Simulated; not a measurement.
## Vibrational response of ZnS₂

The calculation used DFT PBE, scalar-relativistic, plane waves, PAW. Cutoff 420 eV, 6×6×6 k-points (Γ-centred), fixed occupations. No spin polarisation. Phonons by linear response, acoustic sum rule imposed.

Equilibrium structure at this level:
```xyz
12
Lattice="5.9993 0.0000 0.0000 0.0000 5.9993 0.0000 0.0000 0.0000 5.9993" Properties=species:S:1:pos:R:3 pbc="T T T"
Zn    0.0000    0.0000    0.0000
Zn    0.0000    2.9996    2.9996
Zn    2.9996    0.0000    2.9996
Zn    2.9996    2.9996    0.0000
S     0.6028    3.6024    5.3965
S     5.3965    2.3968    0.6028
S     5.3965    0.6028    3.6024
S     0.6028    5.3965    2.3968
S     3.6024    5.3965    0.6028
S     2.3968    0.6028    5.3965
S     3.6024    3.6024    3.6024
S     2.3968    2.3968    2.3968
```

The structure comes from a proposed guess, relaxed at this level; another structure or a mixture of phases may lie lower.

Q: Is this structure stable against zone-centre distortions?

A: Yes, at Γ: no optical mode is imaginary. Strains and other wave vectors aren't tested by this run.

Q: List the optical modes at Γ without the LO field (i marks imaginary ones).

A:
```tsv
frequency (cm⁻¹)	degeneracy	IR intensity of the level ((D/Å)²/amu)
68	3	0.03
78	2	0.00
97	1	0.00
108	3	4.00
150	3	61.17
182	1	0.00
193	3	1.24
204	2	0.00
221	3	0.00
239	3	4.21
254	2	0.00
254	3	0.00
479	3	0.00
479	1	0.00
```

Time and hardware: the PBE phonon run behind this took 5.3 min (wall time) on 3 threads of AMD EPYC 7R43 (Zen 3), with a peak memory of 5.3 GiB. Launch command: `dft run input.yaml --threads 3 --pin off --max-ram 7680MiB --backend cpu --events-out ev --progress --plain --runs-dir out`. The host was shared, so the time is rough. The program was a development build.
